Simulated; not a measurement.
Relaxed sheet of W₂CS₂ (a trial structure of the M2XT2 hcp type):

```
CELL_PARAMETERS angstrom
3.04271 0.00000 0.00000
-1.52135 2.63506 0.00000
0.00000 0.00000 35.97605
ATOMIC_POSITIONS crystal
W 0.33333 0.66667 0.50958
W 0.66667 0.33333 0.43549
C 0.00000 0.00000 0.47254
S 0.00000 0.00000 0.55483
S 0.00000 0.00000 0.39024
```

Computed with DFT PBE+D3(BJ), scalar-relativistic, plane waves, PAW. Plane waves to 420 eV, a k mesh through Γ of 15×15×1 on the computed 5-atom cell and Gaussian smearing (0.10 eV); no spin polarisation. The sheet is isolated along c (Coulomb cut-off).

Atoms relax at each strain; stress is positive in compression. Unstrained: gap none (metal or semimetal), thickness 5.921 Å.

(1) How does it respond to biaxial strain of -4, -2, +2, +4, +7 %?

Spin-orbit coupling is left out, which matters for the bands of heavy elements.

Results:

(1)
```csv
strain (%),ΔE (meV/cell),σxx (N/m),σyy (N/m),gap,thickness (Å)
-4,347.5,19.27,19.27,none (metal or semimetal),6.084
-2,81.4,8.71,8.71,none (metal or semimetal),6.002
+2,76.4,-7.21,-7.21,none (metal or semimetal),5.844
+4,287.8,-13.20,-13.20,none (metal or semimetal),5.771
+7,825.1,-20.25,-20.25,none (metal or semimetal),5.667
```

Wall times with 5 atoms in the input, where recorded: PBE+D3(BJ) cell relaxation, 52 s; PBE+D3(BJ) relaxation (5 runs), 48 to 65 s each. They ran on one thread (processor not recorded). Each time covers all that its run computed. The program was a development build.
